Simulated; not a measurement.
Two states of CoF₂

```xyz
6
Lattice="4.6684 0.0000 0.0000 0.0000 4.6684 0.0000 0.0000 0.0000 3.0960" Properties=species:S:1:pos:R:3 pbc="T T T"
F     1.4177    1.4177    0.0000
F     0.9165    3.7519    1.5480
F     3.2506    3.2506    0.0000
F     3.7519    0.9165    1.5480
Co    0.0000    0.0000    0.0000
Co    2.3342    2.3342    1.5480
```

Method: LDA; PAW, plane waves to 420 eV, 4×4×6 Γ-centred mesh, fermi-dirac occupations (width 0.1 eV), atoms fixed.

State A: Co5 along (0.00, 0.00, 1.00), Co6 along (0.00, 0.00, -1.00) (spinors with spin-orbit coupling). State B: Co5 along (0.00, 0.00, 1.00), Co6 along (0.00, 0.00, 1.00) (spinors with spin-orbit coupling).

Task: Which state is lower, and how do they differ?

Result: State B is lower by 0.7 meV an atom at zero smearing; in free energy at this smearing B lies +6.4 meV an atom from A. So small a gap isn't resolved on this mesh where a state is a metal.

```csv
state,free energy (meV/atom),largest moment in a small sphere (μB),net moment (μB/cell),gap on mesh (eV),pressure (GPa),largest force (eV/Å)
A,0.0,2.44,0.00,metal,-6.0,0.08
B,6.4,2.58,5.99,metal,-5.4,0.08
```

Origin: a known structure type with other elements, at an estimated volume, so it need not be a known compound. Caveats: semilocal functionals often miss the gap of such magnets; the k mesh is coarse if the cell is a metal; the SCF threshold is loose for a stress.

Of two timed runs behind this (inputs of 6 atoms), the shorter took 41 s of wall time and the longer 57 s, on 2 threads (processor not recorded). The program was a development build.
